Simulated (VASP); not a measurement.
Set up this calculation in VASP 6.6.1, as the native input.

```yaml
Task: relaxation of cell and atoms
Functional: PBE
Potentials_or_basis: VASP PAW PBE potentials, release 64 (Zr_sv, H)
Cutoff: 520 eV
k_mesh: 7 × 7 × 4
Occupations: gaussian, width 0.15 eV
Spin: no spin polarisation
Further_INCAR_settings: PREC = Normal; ALGO = Fast; EDIFF = 0.0001; IBRION = 2; EDIFFG = -0.08; NSW = 24; ISIF = 3
```

The structure of ZrH lies in POSCAR:

```
ZrH
1.0
    3.2500000000      0.0000000000      0.0000000000
   -1.6250000000      2.8145825600      0.0000000000
    0.0000000000      0.0000000000      5.1200000000
Zr H
2 2
Direct
    0.6666666700      0.3333333300      0.7500000000
    0.3333333300      0.6666666700      0.2500000000
    0.6666666700      0.3333333300      0.3750000000
    0.3333333300      0.6666666700      0.6250000000
```

The cell was built by a generator and needn't be a form met in nature.

The input as run:

INCAR

```
PREC = Normal ; ENCUT = 520
EDIFF = 1E-4 ; ISMEAR = 0
SIGMA = 0.15 ; LREAL = False
LASPH = True ; NELM = 60
ALGO = Fast ; ISIF = 3
LWAVE = False ; LCHARG = False
GGA = PE ; IBRION = 2
NSW = 24 ; EDIFFG = -0.08
```

KPOINTS

```
Automatic mesh
0
Gamma
  7 7 4
```

Potentials or basis: VASP PAW PBE potentials, release 64 (Zr_sv, H).

Launch:

```bash
$ cat potpaw_PBE.64/Zr_sv/POTCAR potpaw_PBE.64/H/POTCAR > POTCAR
$ mpirun -np 1 vasp_std > vasp.out
```

It gave:

The relaxed volume is 12.95 Å³/atom, the relaxed cell is a = 3.246 Å, b = 3.246 Å, c = 5.679 Å, α = 90.00°, β = 90.00°, γ = 120.00° and the space group after relaxing (to 0.05 Å) is P-3m1 (No. 164). The energy gained by relaxing is 157.6 meV/atom, the ionic steps are 11 and the pressure after relaxing is 0.5 GPa. The largest force after relaxing is 0.077 eV/Å. The band gap on the k mesh is none (metal or under the smearing width).

Caveat: the relaxation stopped at a loose force limit of 0.08 eV/Å, so its end isn't a converged minimum.

It took 53 s on 1 thread of Intel(R) Xeon(R) 6975P-C (Granite Rapids) (shared host), peak memory 0.13 GiB.
